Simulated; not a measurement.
Method: DFT PBE, scalar-relativistic, plane waves, PAW. Cutoff 420 eV, Γ-centred meshes of about 0.25 Å⁻¹ or finer for metals and 0.3 Å⁻¹ for insulators (2π included), Gaussian smearing. No spin polarisation.

These are static total energies at zero pressure.

Two relaxed structures of Hg2O:

A.

```yaml
crystal:
  lattice:
    - [2.84196, -3.16664, 0.00000]
    - [2.84196, 3.16664, 0.00000]
    - [-0.21517, 0.00000, 3.81159]
  atoms:
    - { symbol: Hg, position: [0.30254, 0.30254, 0.31674] }
    - { symbol: Hg, position: [0.69746, 0.69746, 0.68326] }
    - { symbol: O, position: [0.00000, 0.00000, 0.00000] }
```

B.

```yaml
crystal:
  lattice:
    - [3.46679, 0.00000, 0.00000]
    - [0.00000, 3.46679, 0.00000]
    - [0.00000, 0.00000, 4.83181]
  atoms:
    - { symbol: Hg, position: [0.50000, 0.00000, 0.68605] }
    - { symbol: Hg, position: [0.00000, 0.50000, 0.31395] }
    - { symbol: O, position: [0.00000, 0.00000, 0.00000] }
```

Question: Which form is favoured at zero pressure, and by what margin per atom?

Answer: They are level within the accuracy (2 meV/atom apart, with B the lower in these runs). A has space group C2/m (No. 12), 22.9 Å³/atom and a gap of 0.45 eV on its mesh; B has space group P-4m2 (No. 115), 19.4 Å³/atom and no gap. Counting O atoms around Hg (those within 1.25 times the shortest such distance or 1.15 times the sum of covalent radii), A has Hg 1 and B has Hg 2. In A, Hg has 1 O at 2.05 Å and 1 Hg at 2.58 Å; around O lie 2 Hg at 2.05 Å. In B, around Hg lie 2 O at 2.30 Å; O is surrounded by 4 Hg at 2.30 Å. Both come from trial cells of a structure search, whose lowest cell (C2, 22.5 Å³/atom) lies 80 meV/atom below the lower of the two.

For metals, differences of a few meV/atom aren't resolved. Weakly bound directions are ill-defined at this level, which has no dispersion term (C2/m), and this can change margins and order among such cells. These runs have no spin–orbit coupling, which can matter for Hg. Kohn–Sham gaps at this level usually fall short of measured ones. The missing spin–orbit coupling can work the other way here. Cells relaxed within their symmetry can be saddle points. Some candidate types were left out of the draw beforehand, so a known form may be missing.

Cost: 3 of the runs behind this (PBE cell relaxation; inputs of 3 atoms) took 2 to 15 min of wall time each, on one thread of Arm Neoverse V1. Launch command: `dft run input.yaml --threads 1 --pin off --max-ram 2560MiB --backend cpu --events-out ev --progress --plain --runs-dir out`. The hosts were shared, so the times are rough. The program was a development build.
